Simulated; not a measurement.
All numbers below come from DFT PBE, scalar-relativistic, plane waves, PAW. All cells share a 420 eV cutoff and Γ-centred k meshes spaced at most about 0.3 Å⁻¹ (2π included). No spin polarisation in the final relaxations.

These are static total energies at zero pressure.

Two forms of Sc3GaN4 were relaxed alike.

A.

Space group Pmmm (No. 47). a = 3.155 Å, b = 4.500 Å, c = 6.259 Å, α = 90.00°, β = 90.00°, γ = 90.00°
```json
{"atom": "Sc", "site": "1a", "symmetry": "mmm", "x": "0.0000", "y": "0.0000", "z": "0.0000"}
{"atom": "Sc", "site": "2t", "symmetry": "mm2", "x": "0.5000", "y": "0.5000", "z": "0.2545"}
{"atom": "Ga", "site": "1c", "symmetry": "mmm", "x": "0.0000", "y": "0.0000", "z": "0.5000"}
{"atom": "N", "site": "1e", "symmetry": "mmm", "x": "0.0000", "y": "0.5000", "z": "0.0000"}
{"atom": "N", "site": "2s", "symmetry": "mm2", "x": "0.5000", "y": "0.0000", "z": "0.2559"}
{"atom": "N", "site": "1g", "symmetry": "mmm", "x": "0.0000", "y": "0.5000", "z": "0.5000"}
```

B.

Space group P-43m (No. 215). a = 4.809 Å, b = 4.809 Å, c = 4.809 Å, α = 90.00°, β = 90.00°, γ = 90.00°
```json
{"atom": "Sc", "site": "3d", "symmetry": "-42.m", "x": "0.0000", "y": "0.0000", "z": "0.5000"}
{"atom": "Ga", "site": "1b", "symmetry": "-43m", "x": "0.5000", "y": "0.5000", "z": "0.5000"}
{"atom": "N", "site": "4e", "symmetry": ".3m", "x": "0.2569", "y": "0.2569", "z": "0.2569"}
```

Question: Which is lower in energy, and by how much?

Answer: A is lower, by 129 meV/atom. A has Sc and Ga ordered on rock salt sites, space group Pmmm (No. 47), 11.1 Å³/atom and a gap of 0.54 eV on its mesh; B has Sc and Ga ordered on zinc blende sites, space group P-43m (No. 215), 13.9 Å³/atom and a gap of 1.94 eV. Counting N atoms around Ga and Sc (those within 1.25 times the shortest such distance or 1.15 times the sum of covalent radii), A has Sc 6, Ga 6 and B has Sc 4, Ga 4. The denser one is the lower, and pressure would at first widen the difference. In A, around Sc on a site of symmetry mmm lie 6 N at 2.25 Å and 2 Ga at 3.13 Å; Ga has 6 N at 2.20–2.25 Å, 10 Sc at 3.13–3.15 Å and 2 Ga at 3.16 Å; N on a site of symmetry mmm has 6 Sc at 2.24–2.25 Å; 3 more sites not described. In B, Sc is surrounded by 4 N at 2.10 Å; Ga has 4 N at 2.02 Å; N has 1 Ga at 2.02 Å and 3 Sc at 2.10 Å. Both come from invented guesses.

Kohn–Sham gaps at this level usually fall short of measured ones. With atoms moved at random, Pmmm came back. Other cells relaxed within their symmetry can be saddle points.

Of two of the runs behind this (PBE cell relaxation; inputs of 8 atoms), the shorter needed 23 s of wall time and the longer 70 s, on one thread of Intel Xeon 6975P-C (Granite Rapids). Launch command: `dft run input.yaml --threads 1 --pin off --max-ram 2560MiB --backend cpu --events-out ev --progress --plain --runs-dir out`. The hosts were shared, and the program was a development build.
